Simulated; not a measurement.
Method: DFT PBE, scalar-relativistic, plane waves, PAW. All cells share a 420 eV cutoff and Γ-centred k meshes spaced at most about 0.3 Å⁻¹ (about 0.25 or finer for metals, 2π included). No spin polarisation.

All energies are static (0 K, no zero-point motion).

Question: Order these relaxed structures of Cd3SnS4 by energy, lowest first, with the energy over the lowest of them.
A.

```xyz
8
Lattice="-2.8017 2.8017 5.5381 2.8017 -2.8017 5.5381 2.8017 2.8017 -5.5381" Properties=species:S:1:pos:R:3 pbc="T T T"
Cd    0.0000    0.0000    5.5381
Cd    0.0000    2.8017    2.7690
Cd    2.8017    0.0000    2.7690
Sn    0.0000    0.0000    0.0000
S     2.8017    0.0000    0.0000
S     0.0000    2.8017    0.0000
S     0.0000    0.0000    2.8612
S     0.0000    0.0000    8.2150
```

B.

```xyz
8
Lattice="4.6136 0.0000 0.0000 -2.3068 3.9955 0.0000 0.0000 0.0000 11.3209" Properties=species:S:1:pos:R:3 pbc="T T T"
Cd    2.3068    1.3318    8.5363
Cd    2.3068    1.3318    2.7847
Cd    0.0000    0.0000    0.0000
Sn    0.0000    0.0000    5.6605
S     0.0000    0.0000    2.7759
S     0.0000    0.0000    8.5450
S     2.3068    1.3318    0.0000
S     2.3068    1.3318    5.6605
```

Answer: A (0 meV/atom), B (17 meV/atom). Forms: A I4/mmm; B P-6m2. Counting S atoms around Cd and Sn (those within 1.25 times the shortest such distance or 1.15 times the sum of covalent radii): A has Cd 6, Sn 6; B has Cd 5, Sn 5. Both come from invented guesses. The lowest form computed isn't among them: it has Cd and Sn ordered on zinc blende sites, space group I-42m (No. 121), 28.0 Å³/atom and lies 29 meV/atom below the best shown.

The k mesh leaves some 4 meV/atom of noise in the energy of each metallic cell. Cells relaxed within their symmetry can be saddle points. Some structure types and database cells were kept out of the candidates from the start, so a known form may be missing.
